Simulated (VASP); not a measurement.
Runs of VASP 6.6.1 on Nb. The cell holds a slab with vacuum, 15 atoms: a = 4.681 Å, b = 4.681 Å, c = 28.377 Å, α = 90.00°, β = 90.00°, γ = 60.00°. The cell was built by a generator and needn't be a form met in nature.

| task | level | potentials or basis | cell | gap on the mesh (eV) | largest force (eV/Å) |
| --- | --- | --- | --- | --- | --- |
| work function | LDA | VASP PAW LDA potentials, release 64 (Nb_sv) | as given | none | (a) |
| work function | PBEsol | VASP PAW PBE potentials, release 64 (Nb_sv) | as given | none | 0.45 |
| relaxation of the atoms | PBE | VASP PAW PBE potentials, release 64 (Nb_sv) | atoms relaxed | none | 0.02 |
| work function | PBE | VASP PAW PBE potentials, release 64 (Nb_sv) | as given | none | 0.02 |

Alike in all rows: no spin polarisation; k mesh 8 × 8 × 1; cutoff (eV) 520; smearing methfessel-paxton 0.1 eV.

Fill in the values left out.

(a) 0.78.

Caveats: the PAW data sets were made with another functional, which shifts forces and pressure a little (some runs).

A k mesh can miss the band edges, and the runs leave out spin-orbit coupling on Nb.

A gap of «none» marks a metal or a gap under the smearing width.

Timing: 4 timed runs behind this took 6 to 21 min of wall time each, on 8 MPI ranks of AMD EPYC 9R45 (Zen 5). For example: PBE relaxation, 21 min. Launch command: `mpirun -np 8 vasp_std > vasp.out`. The hosts were shared with other jobs.
